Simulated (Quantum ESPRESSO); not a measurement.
# Grüneisen parameters and expansion of ZnO (P6_3mc), part 5 of 9

Aim: how the vibrations of ZnO shift with volume, and the expansion that follows.

Quantum ESPRESSO 7.5; DFT PBE, scalar-relativistic, plane waves, GBRV ultrasoft pseudopotentials.

So far. Step 4 (Self-consistent run): On a basis chosen for the relaxed cell the pressure is -0.14 GPa, small enough for phonons. Step 5 (Zone-centre response): The Born charges sum to zero within 0.018 e; the rest is removed before use. Acoustic frequencies in this log differ from zero by the error of the sum rule, which ph.x does not impose.

### 6. A displaced supercell

One atom (for the harmonic constants) or a pair of atoms (for the cubic ones) is moved by a few hundredths of an ångström; the forces on all atoms give a column of force constants. The threshold is tight because the forces are small.

System of this step: ZnO. The cell holds 32 atoms: 16 Zn and 16 O. Cell: a = 6.562 Å, b = 6.562 Å, c = 10.593 Å, α = 90.0°, β = 90.0°, γ = 120.0°. It derives from ZnO, repeated 2×2×2.

Input file disp-00002.in:

```
&control
   calculation = 'scf'
   prefix = 'x'
   outdir = './tmp'
   pseudo_dir = './pseudo'
   tprnfor = .true.
   disk_io = 'none'
/
&system
   ibrav = 0
   nat = 32
   ntyp = 2
   ecutwfc = 45.0
   ecutrho = 270.0
   occupations = 'fixed'
   nbnd = 210
/
&electrons
   conv_thr = 1.0d-11
   mixing_beta = 0.7
   electron_maxstep = 100
/
ATOMIC_SPECIES
 Zn     65.3800  Zn.upf
 O      15.9990  O.upf
CELL_PARAMETERS angstrom
     6.561570017    0.000000000    0.000000000
    -3.280785008    5.682486323    0.000000000
     0.000000000    0.000000000   10.592558216
ATOMIC_POSITIONS crystal
 Zn     0.165061556   0.333333333   0.248385805
 Zn     0.666666667   0.333333333   0.249990917
 Zn     0.166666667   0.833333333   0.249990917
 Zn     0.666666667   0.833333333   0.249990917
 Zn     0.166666667   0.333333333   0.749990917
 Zn     0.666666667   0.333333333   0.749990917
 Zn     0.166666667   0.833333333   0.749990917
 Zn     0.666666667   0.833333333   0.749990917
 Zn     0.333333333   0.166666667   0.999990917
 Zn     0.833333333   0.166666667   0.999990917
 Zn     0.333333333   0.666666667   0.999990917
 Zn     0.833333333   0.666666667   0.999990917
 Zn     0.333333333   0.166666667   0.499990917
 Zn     0.833333333   0.166666667   0.499990917
 Zn     0.333333333   0.666666667   0.499990917
 Zn     0.833333333   0.666666667   0.499990917
 O      0.333333333   0.166666667   0.189514083
 O      0.833333333   0.166666667   0.189514083
 O      0.333333333   0.666666667   0.189514083
 O      0.833333333   0.666666667   0.189514083
 O      0.333333333   0.166666667   0.689514083
 O      0.833333333   0.166666667   0.689514083
 O      0.333333333   0.666666667   0.689514083
 O      0.833333333   0.666666667   0.689514083
 O      0.166666667   0.333333333   0.439514083
 O      0.666666667   0.333333333   0.439514083
 O      0.166666667   0.833333333   0.439514083
 O      0.666666667   0.833333333   0.439514083
 O      0.166666667   0.333333333   0.939514083
 O      0.666666667   0.333333333   0.939514083
 O      0.166666667   0.833333333   0.939514083
 O      0.666666667   0.833333333   0.939514083
K_POINTS automatic
 4 4 2 0 0 0
```

Started as:

```bash
$ OMP_NUM_THREADS=1 mpirun -n 2 pw.x -nk 2 -in disp-00002.in > disp-00002.out
```

What it wrote:

```text
[banner, memory and clock lines left out]
Program PWSCF v.7.5

     G-vector sticks info

     bravais-lattice index     =            0
     lattice parameter (alat)  =      12.3996  a.u.
     unit-cell volume          =    2665.2848 (a.u.)^3
     number of atoms/cell      =           32
     number of atomic types    =            2
     number of electrons       =       416.00
     number of Kohn-Sham states=          210
     kinetic-energy cutoff     =      45.0000  Ry
     charge density cutoff     =     270.0000  Ry
     scf convergence threshold =      1.0E-11
     mixing beta               =       0.7000
     number of iterations used =            8  plain     mixing
     Exchange-correlation= SLA  PW   PBE  PBE
                           (   1   4   3   4   0   0   0)

     celldm(1)=  12.399570  celldm(2)=   0.000000  celldm(3)=   0.000000
     celldm(4)=   0.000000  celldm(5)=   0.000000  celldm(6)=   0.000000

     crystal axes: (cart. coord. in units of alat)
               a(1) = (   1.000000   0.000000   0.000000 )
               a(2) = (  -0.500000   0.866025   0.000000 )
               a(3) = (   0.000000   0.000000   1.614333 )

     reciprocal axes: (cart. coord. in units 2 pi/alat)
               b(1) = (  1.000000  0.577350 -0.000000 )
               b(2) = (  0.000000  1.154701  0.000000 )
               b(3) = (  0.000000 -0.000000  0.619451 )

     PseudoPot. # 1 for Zn read from file:
     ./pseudo/Zn.upf
     Pseudo is Ultrasoft, Zval = 20.0
     Using radial grid of  943 points,  6 beta functions with:
                l(1) =   0
                l(2) =   0
                l(3) =   1
                l(4) =   1
                l(5) =   2
                l(6) =   2
     Q(r) pseudized with  8 coefficients,  rinner =    1.100   1.100   1.100
                                                       1.100   1.100

     PseudoPot. # 2 for O  read from file:
     ./pseudo/O.upf
     Pseudo is Ultrasoft + core correction, Zval =  6.0
     Using radial grid of  737 points,  5 beta functions with:
                l(1) =   0
                l(2) =   0
                l(3) =   1
                l(4) =   1
                l(5) =   2
     Q(r) pseudized with  8 coefficients,  rinner =    0.900   0.900   0.900
                                                       0.900   0.900

     atomic species   valence    mass     pseudopotential
     Zn               20.00    65.38000     Zn( 1.00)
     O                 6.00    15.99900     O ( 1.00)

     No symmetry found

   Cartesian axes

     site n.     atom                  positions (alat units)
         1        Zn     tau(   1) = (  -0.0016051   0.2886751   0.4009774  )
         2        Zn     tau(   2) = (   0.5000000   0.2886751   0.4035686  )
         3        Zn     tau(   3) = (  -0.2500000   0.7216878   0.4035686  )
         4        Zn     tau(   4) = (   0.2500000   0.7216878   0.4035686  )
         5        Zn     tau(   5) = (   0.0000000   0.2886751   1.2107350  )
         6        Zn     tau(   6) = (   0.5000000   0.2886751   1.2107350  )
         7        Zn     tau(   7) = (  -0.2500000   0.7216878   1.2107350  )
         8        Zn     tau(   8) = (   0.2500000   0.7216878   1.2107350  )
         9        Zn     tau(   9) = (   0.2500000   0.1443376   1.6143182  )
        10        Zn     tau(  10) = (   0.7500000   0.1443376   1.6143182  )
        11        Zn     tau(  11) = (  -0.0000000   0.5773503   1.6143182  )
        12        Zn     tau(  12) = (   0.5000000   0.5773503   1.6143182  )
        13        Zn     tau(  13) = (   0.2500000   0.1443376   0.8071518  )
        14        Zn     tau(  14) = (   0.7500000   0.1443376   0.8071518  )
        15        Zn     tau(  15) = (  -0.0000000   0.5773503   0.8071518  )
        16        Zn     tau(  16) = (   0.5000000   0.5773503   0.8071518  )
        17        O      tau(  17) = (   0.2500000   0.1443376   0.3059388  )
        18        O      tau(  18) = (   0.7500000   0.1443376   0.3059388  )
        19        O      tau(  19) = (  -0.0000000   0.5773503   0.3059388  )
        20        O      tau(  20) = (   0.5000000   0.5773503   0.3059388  )
        21        O      tau(  21) = (   0.2500000   0.1443376   1.1131053  )
        22        O      tau(  22) = (   0.7500000   0.1443376   1.1131053  )
        23        O      tau(  23) = (  -0.0000000   0.5773503   1.1131053  )
        24        O      tau(  24) = (   0.5000000   0.5773503   1.1131053  )
        25        O      tau(  25) = (   0.0000000   0.2886751   0.7095220  )
        26        O      tau(  26) = (   0.5000000   0.2886751   0.7095220  )
        27        O      tau(  27) = (  -0.2500000   0.7216878   0.7095220  )
        28        O      tau(  28) = (   0.2500000   0.7216878   0.7095220  )
        29        O      tau(  29) = (   0.0000000   0.2886751   1.5166885  )
        30        O      tau(  30) = (   0.5000000   0.2886751   1.5166885  )
        31        O      tau(  31) = (  -0.2500000   0.7216878   1.5166885  )
        32        O      tau(  32) = (   0.2500000   0.7216878   1.5166885  )

     number of k points=    20
                       cart. coord. in units 2pi/alat
        k(    1) = (   0.0000000   0.0000000   0.0000000), wk =   0.0625000
        k(    2) = (   0.0000000   0.0000000  -0.3097255), wk =   0.0625000
        k(    3) = (   0.0000000   0.2886751   0.0000000), wk =   0.1250000
        k(    4) = (   0.0000000   0.2886751  -0.3097255), wk =   0.1250000
        k(    5) = (   0.0000000  -0.5773503   0.0000000), wk =   0.0625000
        k(    6) = (   0.0000000  -0.5773503  -0.3097255), wk =   0.0625000
        k(    7) = (   0.2500000   0.4330127   0.0000000), wk =   0.1250000
        k(    8) = (   0.2500000   0.4330127  -0.3097255), wk =   0.1250000
        k(    9) = (  -0.2500000   0.1443376   0.0000000), wk =   0.1250000
        k(   10) = (   0.2500000   0.1443376   0.0000000), wk =   0.1250000
        k(   11) = (  -0.2500000   0.1443376  -0.3097255), wk =   0.1250000
        k(   12) = (   0.2500000   0.1443376  -0.3097255), wk =   0.1250000
        k(   13) = (   0.5000000  -0.2886751   0.0000000), wk =   0.0625000
        k(   14) = (  -0.5000000  -0.2886751   0.0000000), wk =   0.0625000
        k(   15) = (   0.5000000  -0.2886751  -0.3097255), wk =   0.0625000
        k(   16) = (  -0.5000000  -0.2886751  -0.3097255), wk =   0.0625000
        k(   17) = (  -0.2500000   0.4330127   0.0000000), wk =   0.1250000
        k(   18) = (   0.5000000  -0.0000000   0.0000000), wk =   0.1250000
        k(   19) = (  -0.2500000   0.4330127   0.3097255), wk =   0.1250000
[...]
-69.3702 -69.3699 -69.3698 -69.3689 -69.3684 -69.3679 -69.3676 -69.3665
   -69.3662 -69.3660 -69.3657 -69.3652 -69.3643 -69.3639 -69.3633 -69.3627
   -69.3625 -69.3622 -69.3619 -69.3610 -69.3603 -69.3601 -69.3600 -69.3590
   -69.3589 -69.3587 -69.3585 -69.3584 -69.3579 -69.3549 -69.3549 -69.3506
   -69.3497 -69.3488 -69.3476 -69.3473 -69.3468 -69.3462 -69.3458 -69.3452
    -9.5389  -9.2169  -9.2037  -8.9036  -8.8951  -8.8891  -8.8629  -8.7979
    -8.7874  -8.7815  -8.7803  -8.7800  -8.7659  -8.6906  -8.6859  -8.6740
     2.3423   2.3438   2.3446   2.3501   2.3510   2.3511   2.4924   2.4945
     2.4952   2.5103   2.5151   2.6706   2.6728   2.7132   2.7168   2.7183
     2.7201   2.7358   2.7380   2.7458   2.7459   2.8545   2.8550   2.8620
     2.9128   2.9130   2.9158   3.1248   3.1276   3.1292   3.1331   3.1348
     3.1358   3.2119   3.2145   3.2150   3.2177   3.2187   3.2211   3.2872
     3.2878   3.2904   3.3192   3.3207   3.3226   3.4139   3.4151   3.4162
     3.7432   3.7437   3.7831   3.7835   3.7839   3.8572   3.8575   3.8608
     3.8610   3.8991   3.8992   3.8994   3.9210   3.9216   3.9223   3.9260
[...]
8.9822  11.6013

          k = 0.0000 0.0000-0.3097 ( 13590 PWs)   bands (ev):

  -115.1800-115.1771-115.1757-115.1733-115.1718-115.1714-115.1699-115.1695
  -115.1654-115.1652-115.1650-115.1647-115.1607-115.1532-115.1524-115.1516
[...]
10.1018  10.1106

          k = 0.0000 0.2887 0.0000 ( 13583 PWs)   bands (ev):

  -115.1800-115.1771-115.1757-115.1733-115.1718-115.1714-115.1699-115.1695
  -115.1654-115.1652-115.1649-115.1647-115.1607-115.1532-115.1524-115.1516
[...]
9.9829  12.0538

          k = 0.0000 0.2887-0.3097 ( 13580 PWs)   bands (ev):

  -115.1800-115.1771-115.1757-115.1733-115.1718-115.1714-115.1699-115.1695
  -115.1654-115.1652-115.1649-115.1647-115.1607-115.1532-115.1524-115.1516
[...]
10.6749  10.6860

          k = 0.0000-0.5774 0.0000 ( 13588 PWs)   bands (ev):

  -115.1800-115.1771-115.1757-115.1733-115.1718-115.1714-115.1699-115.1695
  -115.1654-115.1652-115.1650-115.1647-115.1607-115.1532-115.1524-115.1516
[...]
11.4154  11.4157

          k = 0.0000-0.5774-0.3097 ( 13620 PWs)   bands (ev):

  -115.1800-115.1771-115.1757-115.1733-115.1718-115.1714-115.1699-115.1695
  -115.1654-115.1653-115.1650-115.1647-115.1607-115.1532-115.1524-115.1516
[...]
11.7970  11.8024

          k = 0.2500 0.4330 0.0000 ( 13583 PWs)   bands (ev):

  -115.1800-115.1771-115.1757-115.1733-115.1718-115.1714-115.1699-115.1695
  -115.1654-115.1652-115.1649-115.1647-115.1607-115.1532-115.1524-115.1516
[...]
11.0505  12.4924

          k = 0.2500 0.4330-0.3097 ( 13584 PWs)   bands (ev):

  -115.1800-115.1771-115.1757-115.1733-115.1718-115.1714-115.1699-115.1695
  -115.1654-115.1652-115.1650-115.1647-115.1607-115.1532-115.1524-115.1516
[...]
11.5097  11.5220

          k =-0.2500 0.1443 0.0000 ( 13583 PWs)   bands (ev):

[...]
9.9829  12.0517

          k = 0.2500 0.1443 0.0000 ( 13583 PWs)   bands (ev):

[...]
9.9829  12.0526

          k =-0.2500 0.1443-0.3097 ( 13580 PWs)   bands (ev):

[...]
10.6749  10.6860

          k = 0.2500 0.1443-0.3097 ( 13580 PWs)   bands (ev):

[...]
10.6749  10.6861

          k = 0.5000-0.2887 0.0000 ( 13588 PWs)   bands (ev):

[...]
11.4138  11.4173

          k =-0.5000-0.2887 0.0000 ( 13588 PWs)   bands (ev):

[...]
11.4141  11.4172

          k = 0.5000-0.2887-0.3097 ( 13620 PWs)   bands (ev):

[...]
11.7936  11.8064

          k =-0.5000-0.2887-0.3097 ( 13620 PWs)   bands (ev):

[...]
11.7977  11.8054

          k =-0.2500 0.4330 0.0000 ( 13583 PWs)   bands (ev):

  -115.1800-115.1771-115.1757-115.1733-115.1718-115.1714-115.1699-115.1695
  -115.1654-115.1652-115.1650-115.1647-115.1607-115.1532-115.1524-115.1516
[...]
11.0505  12.4940

          k = 0.5000-0.0000 0.0000 ( 13583 PWs)   bands (ev):

  -115.1800-115.1771-115.1757-115.1733-115.1718-115.1714-115.1699-115.1695
  -115.1654-115.1652-115.1650-115.1647-115.1607-115.1532-115.1524-115.1516
[...]
11.0505  12.4930

          k =-0.2500 0.4330 0.3097 ( 13584 PWs)   bands (ev):

  -115.1800-115.1771-115.1757-115.1733-115.1718-115.1714-115.1699-115.1695
  -115.1654-115.1652-115.1650-115.1647-115.1607-115.1532-115.1524-115.1516
[...]
11.5096  11.5219

          k = 0.5000-0.0000-0.3097 ( 13584 PWs)   bands (ev):

  -115.1800-115.1771-115.1757-115.1733-115.1718-115.1714-115.1699-115.1695
  -115.1654-115.1652-115.1650-115.1647-115.1607-115.1532-115.1524-115.1516
[...]
3.9199   3.9294   3.9377   3.9378   3.9463   3.9471   3.9790   3.9864
     4.0480   4.0492   4.0519   4.0529   4.0629   4.0671   4.1151   4.1205
     4.5489   4.5528   4.7507   4.7584   4.8883   4.8896   4.8910   4.8926
     4.9539   4.9594   5.1396   5.1507   5.5344   5.5368   5.5431   5.5442
     6.0229   6.0270   6.0310   6.0344   6.3569   6.3634   6.4015   6.4157
     6.4214   6.4230   6.4342   6.4350   6.4803   6.4920   6.5081   6.5161
     6.9253   6.9343   7.0488   7.0602   7.2886   7.2936   7.3028   7.3042
     7.4603   7.4628   7.4677   7.4732   7.6981   7.7045   7.7137   7.7260
    11.5097  11.5220

     highest occupied, lowest unoccupied level (ev):     8.2236    8.9822

!    total energy              =   -7902.65352044 Ry
     estimated scf accuracy    <          9.7E-12 Ry

     The total energy is the sum of the following terms:
     one-electron contribution =   -6531.12623875 Ry
     hartree contribution      =    3432.36727015 Ry
     xc contribution           =    -793.40269103 Ry
     ewald contribution        =   -4010.49186081 Ry

     convergence has been achieved in  15 iterations

     Forces acting on atoms (cartesian axes, Ry/au):

     atom    1 type  1   force =     0.00405520    0.00006853    0.00609207
     atom    2 type  1   force =    -0.00107003    0.00021876    0.00060754
     atom    3 type  1   force =    -0.00025236    0.00047082    0.00048937
     atom    4 type  1   force =     0.00012479   -0.00069102    0.00072543
     atom    5 type  1   force =    -0.00001129   -0.00000050   -0.00051846
     atom    6 type  1   force =     0.00000974   -0.00005002   -0.00026305
     atom    7 type  1   force =     0.00004269    0.00001953   -0.00023658
     atom    8 type  1   force =    -0.00004324    0.00003105   -0.00028935
     atom    9 type  1   force =     0.00027640   -0.00016647   -0.00003466
     atom   10 type  1   force =    -0.00035236   -0.00019702   -0.00095965
     atom   11 type  1   force =    -0.00001153    0.00036255   -0.00049505
     atom   12 type  1   force =     0.00003119    0.00000011   -0.00011554
     atom   13 type  1   force =    -0.00076862    0.00043490   -0.00067715
     atom   14 type  1   force =     0.00070010    0.00041219   -0.00029971
     atom   15 type  1   force =    -0.00001460   -0.00084801   -0.00048955
     atom   16 type  1   force =     0.00003253    0.00000022   -0.00011277
[...]
atom   25 type  2   force =    -0.00019003    0.00000162   -0.00290323
     atom   26 type  2   force =     0.00012233   -0.00000882   -0.00023612
     atom   27 type  2   force =     0.00001096   -0.00006392   -0.00015668
     atom   28 type  2   force =    -0.00000386    0.00007324   -0.00031450
     atom   29 type  2   force =    -0.00011330   -0.00000023    0.00044690
     atom   30 type  2   force =     0.00011766   -0.00001877    0.00022514
     atom   31 type  2   force =     0.00001149   -0.00006112    0.00013626
     atom   32 type  2   force =    -0.00002080    0.00008011    0.00031398

     Total force =     0.009004     Total SCF correction =     0.000014
     Message from routine punch:
     Nothing written, as per user request (disk_io='none')
```

The job ended after 34 min (2 MPI ranks of Arm Neoverse V1, shared host).

Numbers from this step:

```
gap on the k-mesh : 0.7586 eV
```

Force (size) by element, in eV/Å:

| element | atoms | mean | spread (r.m.s.) | least | largest |
| --- | --- | --- | --- | --- | --- |
| Zn | 16 | 0.027 | 0.043 | 0.003 | 0.188 |
| O | 16 | 0.017 | 0.022 | 0.004 | 0.075 |

The atoms with the largest values:

| atom | x, y, z (Å) | force (eV/Å) |
| --- | --- | --- |
| Zn1 | -0.01, 1.89, 2.63 | 0.104, 0.002, 0.157 |
| O25 | 0.00, 1.89, 4.66 | -0.005, 0.000, -0.075 |
| O18 | 4.92, 0.95, 2.01 | -0.057, -0.033, -0.031 |
| Zn2 | 3.28, 1.89, 2.65 | -0.028, 0.006, 0.016 |
| O19 | 0.00, 3.79, 2.01 | 0.000, 0.025, -0.017 |
| Zn13 | 1.64, 0.95, 5.30 | -0.020, 0.011, -0.017 |
| Zn10 | 4.92, 0.95, 10.59 | -0.009, -0.005, -0.025 |
| Zn4 | 1.64, 4.74, 2.65 | 0.003, -0.018, 0.019 |

At this level the gap is 0.76 eV on the k-mesh of the self-consistent run, which can miss the band edges.

### 7. Forces on a displaced cell

One atom (for the harmonic constants) or a pair of atoms (for the cubic ones) is moved by a few hundredths of an ångström; the forces on all atoms give a column of force constants. The threshold is tight because the forces are small.

disp-00001.in, as its differences from disp-00002.in of step 6:

```diff
@@ -30,3 +30,3 @@
 ATOMIC_POSITIONS crystal
- Zn     0.165061556   0.333333333   0.248385805
+ Zn     0.168271778   0.333333333   0.251596028
  Zn     0.666666667   0.333333333   0.249990917
```

Started as:

```bash
$ OMP_NUM_THREADS=1 mpirun -n 2 pw.x -nk 2 -in disp-00001.in > disp-00001.out
```

What it wrote:

```text
[banner, memory and clock lines left out]
Program PWSCF v.7.5

     G-vector sticks info

     bravais-lattice index     =            0
     lattice parameter (alat)  =      12.3996  a.u.
     unit-cell volume          =    2665.2848 (a.u.)^3
     number of atoms/cell      =           32
     number of atomic types    =            2
     number of electrons       =       416.00
     number of Kohn-Sham states=          210
     kinetic-energy cutoff     =      45.0000  Ry
[...]
atom    1 type  1   force =    -0.00377445    0.00006284   -0.00649461
     atom    2 type  1   force =     0.00106326   -0.00022051   -0.00063226
     atom    3 type  1   force =     0.00025511   -0.00046796   -0.00051487
[...]
atom   31 type  2   force =    -0.00001181    0.00006031   -0.00011788
     atom   32 type  2   force =     0.00002158   -0.00007926   -0.00029517

     Total force =     0.009224     Total SCF correction =     0.000014
     Message from routine punch:
     Nothing written, as per user request (disk_io='none')
[key lines of the parts left out:]
!    total energy              =   -7902.65351813 Ry
convergence has been achieved in  15 iterations
```

Wall time 35 min (2 MPI ranks).

[end of part 5 of 9]

[Logs are printed without paths, hosts, clocks, repeated set-up lines and the standing remarks that a program may print on its own settings, such as how far it seeks lower states.]

[Hosts, paths, dates, database ids (printed as entryN), source tags and the programs' standing remarks are cut or masked in the printed files.]

[A step with changed settings may run another functional than the one named; its input shows which.]

[Of the runs on displaced cells, only some may be shown.]
